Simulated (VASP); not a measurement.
# SrTiO3 in VASP: relaxation of the atoms with PBE+D3(BJ)

Aim: the relaxation of the atoms of SrTiO3 with PBE+D3(BJ).

Program: VASP 6.6.1. These are calculated values, not measurements. Logs are shortened: lines on timing, memory, paths and dates and some standing lists are left out, and cuts for length are marked.

## Step 1: The structure

The cell holds a slab with vacuum, 15 atoms: a = 3.913 Å, b = 3.913 Å, c = 23.782 Å, α = 90.00°, β = 90.00°, γ = 90.00°.

The cell was built by a generator and needn't be a form met in nature.

## Step 2: Relaxation of the atoms, PBE+D3(BJ)

Input file INCAR:

```
SYSTEM = SrTiO3
  PREC = Accurate
  ENCUT = 520
  EDIFF = 1E-6
  ISMEAR = 0
  SIGMA = 0.03
  LREAL = .FALSE.
  LASPH = .TRUE.
  NELM = 120
  ALGO = Normal
  ISIF = 2
  LWAVE = .FALSE.
  LCHARG = .FALSE.
  LDIPOL = .TRUE.
  IDIPOL = 3
  DIPOL = 0.5 0.5 0.508
  GGA = PE
  IVDW = 12
  IBRION = 2
  NSW = 90
  EDIFFG = -0.01
  KPAR = 4
```

Input file KPOINTS:

```
regular mesh
0
G
  7 7 1
  0 0 0
```

Input file POSCAR:

```
SrTiO3
1.0
    3.9129900000      0.0000000000      0.0000000000
    0.0000000000      3.9129900000      0.0000000000
    0.0000000000      0.0000000000     23.7824750000
Sr O Ti
3 9 3
Direct
    0.0000000000      0.0000000000      0.2943343800
    0.0000000000      0.0000000000      0.4588668800
    0.0000000000      0.0000000000      0.6233993700
    0.5000000000      0.5000000000      0.2943343800
    0.0000000000      0.5000000000      0.3766006300
    0.5000000000      0.0000000000      0.3766006300
    0.5000000000      0.5000000000      0.4588668800
    0.0000000000      0.5000000000      0.5411331200
    0.5000000000      0.0000000000      0.5411331200
    0.5000000000      0.5000000000      0.6233993700
    0.0000000000      0.5000000000      0.7056656200
    0.5000000000      0.0000000000      0.7056656200
    0.5000000000      0.5000000000      0.3766006300
    0.5000000000      0.5000000000      0.5411331200
    0.5000000000      0.5000000000      0.7056656200
```

Potentials or basis: VASP PAW PBE potentials, release 64 (Sr_sv, O, Ti_sv).

Started as:

```
$ cat potpaw_PBE.64/Sr_sv/POTCAR potpaw_PBE.64/O/POTCAR potpaw_PBE.64/Ti_sv/POTCAR > POTCAR
$ mpirun -np 4 vasp_std > vasp.out
```

OUTCAR:

```text
SYSTEM = SrTiO3
   PREC = Accurate
   ENCUT = 520
   EDIFF = 1E-6
   ISMEAR = 0
   LREAL = .FALSE.
   LASPH = .TRUE.
   NELM = 120
   ISIF = 2
   GGA = PE
   IVDW = 12
   IBRION = 2
   NSW = 90
   EDIFFG = -0.01
 IVDW          = 12

 ion  position               nearest neighbor table
   1  0.000  0.000  0.294-   4 2.77   4 2.77   4 2.77   4 2.77   5 2.77   6 2.77   6 2.77   5 2.77
                            13 3.39  13 3.39  13 3.39  13 3.39   2 3.91
   2  0.000  0.000  0.459-   8 2.77   9 2.77   8 2.77   9 2.77   7 2.77   7 2.77   7 2.77   7 2.77
                             6 2.77   5 2.77   6 2.77   5 2.77  14 3.39  14 3.39  14 3.39  14 3.39
   3  0.000  0.000  0.623-  10 2.77  10 2.77  10 2.77  10 2.77  11 2.77  12 2.77  12 2.77  11 2.77
                             9 2.77   8 2.77   9 2.77   8 2.77  15 3.39  15 3.39  15 3.39  15 3.39
   4  0.500  0.500  0.294-  13 1.96   1 2.77   1 2.77   1 2.77   1 2.77
   5  0.000  0.500  0.377-  13 1.96  13 1.96   1 2.77   1 2.77   2 2.77   2 2.77
   6  0.500  0.000  0.377-  13 1.96  13 1.96   1 2.77   1 2.77   2 2.77   2 2.77
   7  0.500  0.500  0.459-  14 1.96  13 1.96   2 2.77   2 2.77   2 2.77   2 2.77
   8  0.000  0.500  0.541-  14 1.96  14 1.96   2 2.77   2 2.77   3 2.77   3 2.77
   9  0.500  0.000  0.541-  14 1.96  14 1.96   2 2.77   2 2.77   3 2.77   3 2.77
  10  0.500  0.500  0.623-  15 1.96  14 1.96   3 2.77   3 2.77   3 2.77   3 2.77
  11  0.000  0.500  0.706-  15 1.96  15 1.96   3 2.77   3 2.77
  12  0.500  0.000  0.706-  15 1.96  15 1.96   3 2.77   3 2.77
  13  0.500  0.500  0.377-   5 1.96   6 1.96   6 1.96   5 1.96   4 1.96   7 1.96   1 3.39   1 3.39
                             1 3.39   1 3.39   2 3.39   2 3.39   2 3.39   2 3.39
  14  0.500  0.500  0.541-   7 1.96   8 1.96   9 1.96   9 1.96   8 1.96  10 1.96   2 3.39   2 3.39
                             2 3.39   2 3.39   3 3.39   3 3.39   3 3.39   3 3.39
  15  0.500  0.500  0.706-  11 1.96  12 1.96  12 1.96  11 1.96  10 1.96   3 3.39   3 3.39   3 3.39
                             3 3.39

  LATTYP: Found a simple tetragonal cell.
 ALAT       =     3.9129900000
 C/A-ratio  =     6.0778266747

  Lattice vectors:

 A1 = (   3.9129900000,   0.0000000000,   0.0000000000)
 A2 = (   0.0000000000,   3.9129900000,   0.0000000000)
 A3 = (   0.0000000000,   0.0000000000,  23.7824750000)

Analysis of symmetry for initial positions (statically):
=====================================================================
 Subroutine PRICEL returns:
 Original cell was already a primitive cell.

 Routine SETGRP: Setting up the symmetry group for a
 simple tetragonal supercell.

 Subroutine GETGRP returns: Found  8 space group operations
 (whereof  8 operations were pure point group operations)
 out of a pool of 16 trial point group operations.

The static configuration has the point symmetry C_4v.

Analysis of symmetry for dynamics (positions and initial velocities):
=====================================================================
 Subroutine PRICEL returns:
 Original cell was already a primitive cell.

 Routine SETGRP: Setting up the symmetry group for a
[... 145 lines left out ...]
   IVDW    =    12    specifies the selected vdW correction
   LEPSILON=     F    determine dielectric tensor
   LRPA    =     F    only Hartree local field effects (RPA)
 conjugate gradient relaxation of ions
 non-spin polarized calculation
 Gauss-broadening in eV      SIGMA  =   0.03
  energy-cutoff  :      520.00
  volume of cell :      364.15
 maximum number of plane-waves:      9819
 NGX is ok and might be reduce to    30
   NGX = 15   NGY = 15   NGZ = 89

 dipolmoment           0.000000      0.000000     -0.011959 electrons x Angstroem

--------------------------------------- Ionic step        1  -------------------------------------------

 number of electron     120.0000004 magnetization

 Free energy of the ion-electron system (eV)
  ---------------------------------------------------
  ext. energy  EPLUGINS =         0.00000000
  ---------------------------------------------------
  free energy    TOTEN  =      -118.07188046 eV

  energy without entropy =     -118.07188046  energy(sigma->0) =     -118.07188046

------------------------ aborting loop because EDIFF is reached ----------------------------------------

 Edisp (eV)   -3.16307

 E8    (eV) :    -1.4130
[... 144 lines left out ...]
  FREE ENERGIE OF THE ION-ELECTRON SYSTEM (eV)
  ---------------------------------------------------
  free  energy   TOTEN  =      -121.4317609268 eV

  energy  without entropy=     -121.4313676796  energy(sigma->0) =     -121.43156430

[... ionic steps 4 to 14 ...]

--------------------------------------- Ionic step       15  -------------------------------------------

 number of electron     120.0000005 magnetization

------------------------ aborting loop because EDIFF is reached ----------------------------------------
[... 101 lines left out ...]
--------------------------------------- Ionic step       17  -------------------------------------------

 number of electron     120.0000005 magnetization

 dipolmoment           0.000000      0.000000      0.230525 electrons x Angstroem

 Free energy of the ion-electron system (eV)
  ---------------------------------------------------
  ext. energy  EPLUGINS =         0.00000000
  ---------------------------------------------------
  free energy    TOTEN  =      -118.40405956 eV

  energy without entropy =     -118.40405956  energy(sigma->0) =     -118.40405956

 E-fermi :   0.5297     XC(G=0):  -6.1296

 val. band max:        0.3902810002   @ k =   0.4286   0.4286   0.0000
 cond. band min:       1.1183654492   @ k =   0.0000   0.0000   0.0000
 fundamental gap:      0.7280844490
 Fermi energy:         0.5297024471

 k-point     1 :       0.0000    0.0000    0.0000
  band No.  band energies     occupation
      1     -57.1339      2.00000
      2     -56.9921      2.00000
      3     -56.6116      2.00000
      4     -34.1993      2.00000
      5     -33.4385      2.00000
      6     -33.4163      2.00000
[... 739 lines left out ...]
     71       4.7828      0.00000
     72       5.2662      0.00000

------------------------ aborting loop because EDIFF is reached ----------------------------------------

 vacuum level on the upper side and lower side of the slab       (xc-potential included)         1.326        -1.342

 Edisp (eV)   -3.17597

 E8    (eV) :    -1.4198

  FORCE on cell =-STRESS in cart. coord.  units (eV):
  Direction    XX          YY          ZZ          XY          YZ          ZX
  --------------------------------------------------------------------------------------
  -------------------------------------------------------------------------------------
  Total      -3.19396    -3.19396    -0.34899     0.00000     0.00000    -0.00000
  in kB     -14.05289   -14.05289    -1.53551     0.00000     0.00000    -0.00000
  external pressure =       -9.88 kB  Pullay stress =        0.00 kB
[... 30 lines left out ...]
  FREE ENERGIE OF THE ION-ELECTRON SYSTEM (eV)
  ---------------------------------------------------
  free  energy   TOTEN  =      -121.5800287038 eV

  energy  without entropy=     -121.5800287038  energy(sigma->0) =     -121.58002870

 reached required accuracy - stopping structural energy minimisation

 vacuum level on the upper side and lower side of the slab         5.784         2.995
```

OSZICAR:

```text
N       E                     dE             d eps       ncg     rms          rms(c)
DAV:   1     0.149687514693E+04    0.14969E+04   -0.61269E+04  1520   0.162E+03
[... 189 lines left out ...]
DAV:   4    -0.118404061590E+03    0.31616E-05   -0.13759E-05  1864   0.290E-02    0.113E-02
DAV:   5    -0.118404060844E+03    0.74619E-06   -0.96889E-06  1912   0.184E-02
  16 F= -.12158002E+03 E0= -.12158002E+03  d E =-.193622E-04
       N       E                     dE             d eps       ncg     rms          rms(c)
DAV:   1    -0.118404054427E+03    0.71628E-05   -0.25755E-03  1512   0.234E-01    0.145E-02
DAV:   2    -0.118404059697E+03   -0.52702E-05   -0.72215E-05  1616   0.408E-02    0.131E-02
DAV:   3    -0.118404059560E+03    0.13725E-06   -0.53837E-06  1952   0.111E-02
  17 F= -.12158003E+03 E0= -.12158003E+03  d E =-.246031E-04
```

CONTCAR:

```text
SrTiO3
   1.00000000000000
     3.9129900000000002    0.0000000000000000    0.0000000000000000
     0.0000000000000000    3.9129900000000002    0.0000000000000000
     0.0000000000000000    0.0000000000000000   23.7824750000000016
  Sr              O               Ti
     3     9     3
Direct
     0.0000000000000000    0.0000000000000000    0.3017235288383338
[... 18 lines left out ...]
  0.00000000E+00  0.00000000E+00  0.00000000E+00
  0.00000000E+00  0.00000000E+00  0.00000000E+00
  0.00000000E+00  0.00000000E+00  0.00000000E+00
  0.00000000E+00  0.00000000E+00  0.00000000E+00
  0.00000000E+00  0.00000000E+00  0.00000000E+00
  0.00000000E+00  0.00000000E+00  0.00000000E+00
  0.00000000E+00  0.00000000E+00  0.00000000E+00
  0.00000000E+00  0.00000000E+00  0.00000000E+00
  0.00000000E+00  0.00000000E+00  0.00000000E+00
  0.00000000E+00  0.00000000E+00  0.00000000E+00
  0.00000000E+00  0.00000000E+00  0.00000000E+00
  0.00000000E+00  0.00000000E+00  0.00000000E+00
```

It took 23 min on 4 MPI ranks of Intel Xeon Platinum 8488C (Sapphire Rapids), shared host; peak memory 0.59 GiB.

Results:

* Free energy: -121.5800 eV
* Energy gained by relaxing: 23.0 meV/atom
* Ionic steps: 17
* Largest force after relaxing: 0.007 eV/Å
* Band gap on the k mesh: 0.73 eV, indirect (least direct gap 1.37 eV)
* Dispersion energy per atom: -0.212 eV

Forces on the atoms (eV/Å):
```
Sr   0.000  0.000  0.006
Sr   0.000  0.000 -0.001
Sr   0.000  0.000 -0.005
O    0.000  0.000  0.002
O    0.000  0.000  0.003
O    0.000  0.000  0.003
O    0.000  0.000 -0.006
O    0.000  0.000  0.002
O    0.000  0.000  0.002
O    0.000  0.000  0.002
O    0.000  0.000 -0.003
O    0.000  0.000 -0.003
Ti   0.000  0.000  0.007
Ti   0.000  0.000 -0.005
Ti   0.000  0.000 -0.004
```

Step by step:
```tsv
step	energy change (eV)	largest force (eV/Å)	pressure (GPa)
1	0.0000	1.9612	-1.95
2	-0.1941	1.4674	-1.51
3	-0.1968	1.2250	-1.57
4	-0.2979	0.6581	-1.47
5	-0.2986	0.7252	-1.46
6	-0.3351	0.2961	-1.21
7	-0.3358	0.3329	-1.17
8	-0.3419	0.3527	-1.01
9	-0.3427	0.2217	-1.05
10	-0.3447	0.0605	-0.98
11	-0.3448	0.0626	-0.97
12	-0.3449	0.0620	-0.99
13	-0.3450	0.0197	-0.98
14	-0.3450	0.0152	-0.98
15	-0.3451	0.0186	-0.99
16	-0.3451	0.0129	-0.99
17	-0.3451	0.0068	-0.99
```

Final structure:
```
Sr O Ti
1.0
     3.91299    0.00000    0.00000
     0.00000    3.91299    0.00000
     0.00000    0.00000   23.78248
Sr O Ti
3 9 3
Cartesian
  0.0000 0.0000 7.1757
  0.0000 0.0000 10.9798
  0.0000 0.0000 14.9685
  1.9565 1.9565 6.9517
  0.0000 1.9565 8.9234
  1.9565 0.0000 8.9234
  1.9565 1.9565 10.9008
  0.0000 1.9565 12.8562
  1.9565 0.0000 12.8562
  1.9565 1.9565 14.8322
  0.0000 1.9565 16.7769
  1.9565 0.0000 16.7769
  1.9565 1.9565 8.8725
  1.9565 1.9565 12.8281
  1.9565 1.9565 16.6808
```
